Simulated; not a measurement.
The calculation used DFT PBE, scalar-relativistic, plane waves, PAW. All cells share a 420 eV cutoff and Γ-centred k meshes spaced at most about 0.3 Å⁻¹ (2π included). No spin polarisation.

Temperature and zero-point effects are left out.

**Question.** Which of these relaxed structures of Sn₂PbS₃ is the lowest in energy?
A. Space group Cmcm (No. 63), orthorhombic, a = 4.145 Å, b = 11.952 Å, c = 12.516 Å. Sn is surrounded by 1 S at 2.59 Å and 4 S at 2.92–2.94 Å; Pb is surrounded by 1 S at 2.73 Å and 4 S at 2.99 Å; S on a site of symmetry m2m has 1 Pb at 2.73 Å and 4 Sn at 2.94 Å; around S on a site of symmetry m lie 1 Sn at 2.59 Å, 2 Sn at 2.92 Å and 2 Pb at 2.99 Å.
B. Space group I4/mmm (No. 139), tetragonal, a = 4.177 Å, c = 17.720 Å. Sn has 6 S at 2.87–2.97 Å; Pb has 6 S at 2.95–3.01 Å; S on a site of symmetry 4mm has 5 Sn at 2.87–2.95 Å and 1 Pb at 3.01 Å; around S on a site of symmetry 4/mmm lie 4 Pb at 2.95 Å and 2 Sn at 2.97 Å.

**Answer.** A. The other, B, lies 11 meV/atom higher. Counting S atoms around Pb and Sn (those within 1.25 times the shortest such distance or 1.15 times the sum of covalent radii; a plus sign parts nearer from farther groups): A has Sn 1+4, Pb 1+4; B has Sn 6, Pb 6. Both come from invented guesses.

No dispersion correction is applied, so the spacing and binding between layers, chains or molecules are poorly described (Cmcm), and this can change margins and order among such cells. These runs have no spin–orbit coupling, which can matter for Pb. Cells relaxed within their symmetry can be saddle points. Some candidate types were left out of the draw beforehand, so a known form may be missing.
